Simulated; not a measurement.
Al3In3Si2Ni: reading a single point

```
CELL_PARAMETERS angstrom
6.81411 0.00000 0.00000
0.00000 6.81411 0.00000
0.00000 0.00000 4.07634
ATOMIC_POSITIONS crystal
Al 0.22680 0.00000 0.50000
Al 0.77320 0.77320 0.50000
Al 0.00000 0.22680 0.50000
In 0.59630 0.00000 0.00000
In 0.40370 0.40370 0.00000
In 0.00000 0.59630 0.00000
Si 0.33333 0.66667 0.50000
Si 0.66667 0.33333 0.50000
Ni 0.00000 0.00000 0.00000
```

The numbers come from plane-wave PAW DFT: r2SCAN, no spin polarisation, 500 eV, 4×4×6 Γ-centred k points, gaussian occupations (width 0.034 eV). Nothing was relaxed.

Metal or insulator?

It is a metal, with about 4.5 states/eV a cell as the mean within 0.25 eV of the Fermi level, mostly Si p (23 %), Al p (23 %) and In p (17 %).

Which element gives electrons and which takes them?

Bader charges in e: Al +0.57 to +1.26, In -0.04 to +0.31, Si -0.80, Ni -0.88. In the mean Al gives up most and Ni takes most. There is one density maximum away from the nuclei.

Is the cell too large or too small?

The pressure is -0.4 GPa (compression positive), so with the atoms held at these fractions the cell is close to zero pressure; the forces are large, so a full relaxation may end otherwise. The principal stresses -7.8, -2.9, 9.4 GPa differ, so its shape would change too.

What is the formation energy?

0.49 eV an atom against the elements' usual phases (free molecules for gases, crystals otherwise, with no correction for O₂ or N₂), so at this geometry it isn't bound against them. Relaxing would lower it.

Where is the largest force?

The largest is on Al1 (and as large on other atoms): 3.01 eV/Å, components (2.03, -2.22, 0.00). It makes 177° with the line to a nearest neighbour, Al3 at 2.19 Å, pointing away from it.

Origin: a known structure type with other elements, at an estimated volume, so it need not be a known compound. Caveats: no spin polarisation, so a magnetic state may lie lower; atoms or cell far from equilibrium.

Timing: the run behind this (9 atoms in its input) needed 4.6 min (wall time) on one thread (processor not recorded). The program was a development build.
